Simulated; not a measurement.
**ZnS₄: a bulk modulus from differences**

The structure comes from a proposed guess, relaxed at this level; another structure or a mixture of phases may lie lower.

Computed with DFT PBE, scalar-relativistic, plane waves, PAW. Settings of the last relaxation (5-atom cell): 420 eV, 8×8×4 k points, Gaussian smearing of 0.02 eV, no spin polarisation.

```
Zn S
1.0
     3.20766   -2.40568    0.00000
     3.20766    2.40568    0.00000
    -2.27982    0.00000    7.15651
Zn S
1 4
Direct
  0.03181 0.96819 0.00000
  0.43937 0.00311 0.82287
  0.66162 0.63169 0.59303
  0.99689 0.56063 0.17713
  0.36831 0.33838 0.40697
```

The cell was set to several volumes, with shape and atoms relaxed at each where symmetry leaves them free. Pressure is positive in compression, and energies count from the lowest row.

```csv
row,V (Å³/atom),P (GPa),ΔE (meV/atom),gap on mesh (eV)
1,19.439,4.30,31.6,1.31
2,20.102,2.95,16.6,1.38
3,20.764,?,?,?
4,21.427,0.80,1.6,1.44
5,22.090,0.00,0.0,1.45
6,22.752,-0.67,1.4,1.44
7,23.415,-1.21,5.4,1.41
8,24.299,-1.80,13.7,1.35
```

Problem. Find B = −V·ΔP/ΔV from rows 4 and 6 and from rows 1 and 2, and from the two its slope B′ and its value B0 at zero pressure.

Solution. Rows 4 and 6 give −(21.427 + 22.752)/2 × (-0.67 − (0.80))/(22.752 − 21.427) = 24.5 GPa at a mean pressure of 0.07 GPa. Rows 1 and 2 give −(19.439 + 20.102)/2 × (2.95 − (4.30))/(20.102 − 19.439) = 40.3 GPa at a mean pressure of 3.62 GPa. So B′ = (40.3 − 24.5)/(3.62 − (0.07)) = 4.45 and B0 = 24.5 − 4.45 × (0.07) = 24.2 GPa. A third-order Birch–Murnaghan fit to all the energies gives B0 = 24.4 GPa and B′ = 5.3.

Problem. Estimate the pressure and energy of row 3.

Solution. From row 5, V0 = 22.090 × (1 + (0.00)/24.2) = 22.090 Å³/atom. Murnaghan's form P = (B0/B′)·[(V0/V)^B′ − 1] gives (24.2/4.45) × [(22.090/20.764)^4.45 − 1] = 1.72 GPa; the computed pressure is 1.78 GPa, so the estimate is off by -0.06 GPa. The work of compression from row 4, with the mean of the two pressures, gives ΔE = 1.6 + (1.72 + 0.80)/2 × (21.427 − 20.764)/160.2 × 1000 = 6.8 meV/atom (1 eV/Å³ = 160.2 GPa); the computed value is 6.9 meV/atom.

Problem. Fit the gap against pressure through the other rows and estimate it at the computed pressure of row 3.

Solution. Over the 7 rows the mean pressure is 0.6243 GPa and the mean gap is 1.397 eV. The sums of products of deviations are S_xx = 30.26 and S_xy = -0.3504, so the slope is -0.3504/30.26 = -0.01158 (r = -0.49, rms misfit 0.04 eV). At 1.78 GPa the line gives 1.397 + (-0.01158) × (1.78 − 0.6243) = 1.38 eV. The computed value is 1.41 eV, so the line is off by -0.03 eV, less than the largest miss among the fitted rows (0.08 eV). The rows follow a line poorly: the gap bends, or the lowest transition changes along the series.

Kohn–Sham gaps at this level usually fall short of measured ones. All volumes keep the k mesh of the relaxed cell. A later test with randomly moved atoms came back to the same energy, though modes that don't fit the test's cell weren't probed.

Wall-clock times with 5 atoms in the input, where recorded: PBE cell relaxation (2 runs), 42 s to 2.9 min each; PBE fixed-volume relaxation (7 runs), 1.9 to 2.8 min each. They ran on one thread of Arm Neoverse V1. Launch command: `dft run input.yaml --threads 1 --pin off --max-ram 2560MiB --backend cpu --events-out ev --progress --plain --runs-dir out`. This isn't a like-for-like benchmark. The hosts were shared, so the times are rough. The program was a development build.
